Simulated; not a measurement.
Method: DFT PBE, scalar-relativistic, plane waves, PAW. Settings: cutoff 420 eV, Γ-centred meshes spaced at most about 0.3 Å⁻¹, and about 0.25 Å⁻¹ or finer for metals (2π included), Gaussian smearing. No spin polarisation.

All energies are static (0 K, no zero-point motion).

Compare these two cells of Mg3SeO, each relaxed at this level.

A.

```
Mg Se O
1.0
     4.43654    0.00000    0.00000
     0.00000    4.43654    0.00000
     0.00000    0.00000    4.43654
Mg Se O
3 1 1
Direct
  0.00000 0.50000 0.50000
  0.50000 0.00000 0.50000
  0.50000 0.50000 0.00000
  0.00000 0.00000 0.00000
  0.50000 0.50000 0.50000
```

B.

```
Mg Se O
1.0
     5.00779    0.00000    0.00000
     0.00000    5.00779    0.00000
     0.00000    0.00000    5.00779
Mg Se O
3 1 1
Direct
  0.50000 0.50000 0.00000
  0.00000 0.50000 0.50000
  0.50000 0.00000 0.50000
  0.50000 0.50000 0.50000
  0.00000 0.00000 0.00000
```

Question: Which arrangement of the elements on these sites is preferred, and by what margin?

Answer: A is lower, by 1.24 eV/atom. The two share one framework of sites and differ in which element sits where. A has the antiperovskite type, space group Pm-3m (No. 221), 17.5 Å³/atom and no gap on its mesh; B has space group Pm-3m (No. 221), 25.1 Å³/atom and no gap. Counting O or Se atoms around Mg (for each partner element, those within 1.25 times its shortest distance or 1.15 times the sum of covalent radii, where it is the nearest in units of that sum or under 1.3), A has Mg 6 and B has Mg 2. The denser one is the lower, and pressure would at first widen the difference. Both come from invented guesses. The lowest form computed isn't among them: it has space group P4mm (No. 99), 23.4 Å³/atom and lies 113 meV/atom below the best shown.

O stands nearly free of neighbours here, and without spin polarisation the energy of such atoms comes out too high.
